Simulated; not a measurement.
## CsRe: the effect of functional

Crystal: CsRe.

```xyz
2
Lattice="0.0000 3.4223 3.4223 3.4223 0.0000 3.4223 3.4223 3.4223 0.0000" Properties=species:S:1:pos:R:3 pbc="T T T"
Cs    1.7112    1.7112    1.7112
Re    3.4223    3.4223    3.4223
```

The cell was built by a generator and needn't be a form met in nature.

Alike in all runs:

```yaml
Program: an electronic-structure code
Task: band structure
Potentials_or_basis: built-in PAW
k_mesh: 7 × 7 × 7
Occupations: fermi-dirac, width 0.05 eV
Spin: no spin polarisation
```

Task: One run gave: pressure -4.6 GPa. Which functional did it use?
A. revPBE
B. BLYP
C. LDA
D. r2SCAN
E. RPBE

Result: C.

| functional | cutoff | pressure (GPa) |
| --- | --- | --- |
| LDA | 420 eV | -4.6 |
| PBEsol | 420 eV | -3.7 |
| RPBE | 420 eV | -0.2 |
| revPBE | 420 eV | -0.6 |
| BLYP | 420 eV | 1.5 |
| r2SCAN | 500 eV | -2.1 |

Caveats: the PAW data sets come from PBE, with cores solved anew for the run's functional, which leaves a small shift of forces and pressure; the potentials were made for another functional, which shifts forces and pressure (some runs).

Not every run made on this cell is shown here.

Timing: 6 timed runs behind this (inputs of 2 atoms) needed 5.3 to 10 s of wall time each (median 6.5 s), on 2 threads of Arm Neoverse V2. Of these: PBEsol band structure, 5.3 s; RPBE band structure, 5.5 s; revPBE band structure, 7.5 s; r2SCAN band structure, 10 s. This isn't a like-for-like benchmark. The hosts were shared with other jobs. The program was a development build.
